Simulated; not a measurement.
All numbers below come from DFT PBE, scalar-relativistic, plane waves, PAW. All cells share a 420 eV cutoff and Γ-centred k meshes spaced about 0.3 Å⁻¹ or finer (0.25 for metals, 2π included). No spin polarisation.

These are static total energies at zero pressure.

Two relaxed structures of AlBSb₃P₂:

1.

```yaml
crystal:
  lattice:
    - [3.28558, 0.00000, 0.00000]
    - [-1.64279, 2.84540, 0.00000]
    - [0.00000, 0.00000, 16.93586]
  atoms:
    - { symbol: Al, position: [0.33333, 0.66667, 0.08188] }
    - { symbol: B, position: [0.00000, 0.00000, 0.44756] }
    - { symbol: Sb, position: [0.66667, 0.33333, 0.68556] }
    - { symbol: Sb, position: [0.33333, 0.66667, 0.85435] }
    - { symbol: Sb, position: [0.66667, 0.33333, 0.21678] }
    - { symbol: P, position: [0.00000, 0.00000, 0.99520] }
    - { symbol: P, position: [0.33333, 0.66667, 0.44766] }
```

2.

```yaml
crystal:
  lattice:
    - [3.35945, 0.00000, 0.00000]
    - [-1.67973, 2.90937, 0.00000]
    - [0.00000, 0.00000, 15.20226]
  atoms:
    - { symbol: Al, position: [0.00000, 0.00000, 0.05667] }
    - { symbol: B, position: [0.33333, 0.66667, 0.25681] }
    - { symbol: Sb, position: [0.66667, 0.33333, 0.49717] }
    - { symbol: Sb, position: [0.33333, 0.66667, 0.90506] }
    - { symbol: Sb, position: [0.00000, 0.00000, 0.71635] }
    - { symbol: P, position: [0.33333, 0.66667, 0.38722] }
    - { symbol: P, position: [0.00000, 0.00000, 0.21672] }
```

Question: Which is lower in energy, and by how much?

Answer: Cell 1 is lower, by 36 meV/atom. Cell 1 has space group P3m1 (No. 156), 22.6 Å³/atom and no gap on its mesh; cell 2 has space group P3m1 (No. 156), 21.2 Å³/atom and no gap. Counting Al, B or Sb atoms around P (for each partner element, those within 1.25 times its shortest distance or 1.15 times the sum of covalent radii, where it is the nearest in units of that sum or under 1.3; a plus sign parts groups by distance over the sum of covalent radii; a slash parts the counts of unlike sites), cell 1 has P 3/3+3 and cell 2 has P 4. Even the lower one lies +0.16 eV/atom against the reference forms of the elements (uncorrected), so neither is stable at this level. In cell 1, Al has 3 P at 2.40 Å, 3 Sb at 2.97 Å, 6 Al at 3.29 Å and 1 Sb at 3.85 Å; around B lie 3 P at 1.90 Å; Sb on its first site is surrounded by 9 Sb at 3.29–3.43 Å; P on its first site has 3 Al at 2.40 Å and 3 Sb at 3.05 Å; 3 more sites not described. In cell 2, around Al lie 1 P at 2.43 Å and 3 Sb at 3.01 Å; B has 4 P at 1.98–2.03 Å; Sb on its first site is surrounded by 3 P at 2.56 Å, 6 Sb at 3.36 Å and 3 Sb at 3.86 Å; around P on its first site lie 1 B at 1.98 Å and 3 Sb at 2.56 Å; 3 more sites not described. Both come from trial cells of a structure search, whose lowest cell (Amm2, 22.4 Å³/atom) lies 110 meV/atom below the lower of the two.

Weakly bound directions are ill-defined at this level, which has no dispersion term (P3m1 at 22.6 Å³/atom, P3m1 at 21.2 Å³/atom), and this can change margins and order among such cells. Spin–orbit coupling, which can matter for Sb, is left out. In P3m1 at 22.6 Å³/atom, P3m1 at 21.2 Å³/atom an odd number of electrons in the primitive cell allows no gap without spin; a larger cell or a magnetic state could open one. Cells relaxed within their symmetry can be saddle points. Some structure types and database cells were kept out of the candidates from the start, so a known form may be missing.

Run times: 3 of the runs behind this (PBE cell relaxation; inputs of 7 atoms) took 4.2 to 12 min of wall time each, on 1 to 4 threads of Intel Xeon Platinum 8488C (Sapphire Rapids). Launch command of the longest: `dft run input.yaml --threads 1 --pin off --max-ram 2560MiB --backend cpu --events-out ev --progress --plain --runs-dir out`. The hosts were shared, so the times are rough. The program was a development build.
